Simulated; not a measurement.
## A trial form of AgF

All numbers below come from an electronic-structure code, DFT PBE, scalar-relativistic, plane waves, PAW. Cutoff 420 eV, Gaussian smearing, Γ-centred meshes. Cell and atoms relax first on a coarse mesh and then on a finer one. In between, the cell is made exact in the group found at 0.06 Å. In metals the finer mesh still leaves noise of several meV/atom or more. The steps can't lower the symmetry of their start. No spin polarisation in the relaxation; trial moments died out in a coarse test.

Recipe of this trial structure of AgF: random cell by space group and Wyckoff sites (P3m1, No. 156). Lengths were set from tabulated atomic sizes, so they are only a guess.

```
CELL_PARAMETERS angstrom
3.00199 0.00000 0.00000
-1.50100 2.59980 0.00000
0.00000 0.00000 4.15468
ATOMIC_POSITIONS crystal
Ag 0.33333 0.66667 0.60829
F 0.66667 0.33333 0.64220
```

Formation energies are uncorrected and refer to the elements' standard structures at the same level (F₂ as a molecule).

Problem. What does it relax into?

Solution. The symmetry goes from P3m1 (No. 156) to P-6m2 (No. 187). The end has the tungsten carbide type. The volume per atom shrinks by 6.2 %, from 16.2 to 15.2 Å³. The shortest distance goes from 1.74 Å (Ag–F) to 2.51 Å (Ag–F). The energy falls by about 3.4 eV/atom (the start's value is from the coarse mesh). The end is written in a standard setting, so origin, axes and order of atoms can differ from the start's. Conventional cell: a = 3.246 Å, c = 3.332 Å. Ag is surrounded by 6 F at 2.51 Å; around F lie 6 Ag at 2.51 Å.

```cif
data_structure
_symmetry_space_group_name_H-M 'P-6m2'
_symmetry_Int_Tables_number 187
_cell_length_a 3.2462
_cell_length_b 3.2462
_cell_length_c 3.3316
_cell_angle_alpha 90.000
_cell_angle_beta 90.000
_cell_angle_gamma 120.000
_cell_volume 30.41
loop_
_atom_site_label
_atom_site_type_symbol
_atom_site_symmetry_multiplicity
_atom_site_Wyckoff_symbol
_atom_site_fract_x
_atom_site_fract_y
_atom_site_fract_z
_atom_site_occupancy
Ag1 Ag 1 a 0.00000 0.00000 0.00000 1
F1 F 1 d 0.33333 0.66667 0.50000 1
```

Problem. Give its energy and gap.

Solution. The energy over the elements is −0.92 eV/atom and the gap on the 18×18×16 mesh of the 2-atom cell is 0 eV (the bands overlap slightly).

A negative formation energy is needed for stability but isn't enough: competing phases decide.

The last run used Gaussian smearing of 0.10 eV. The zero gap may come from the functional, which often closes small gaps. Symmetry constrained the relaxation, so the result can be a saddle point. In all, the 4 runs took 100 s on 1 thread of Arm Neoverse V2, with other jobs on the host.
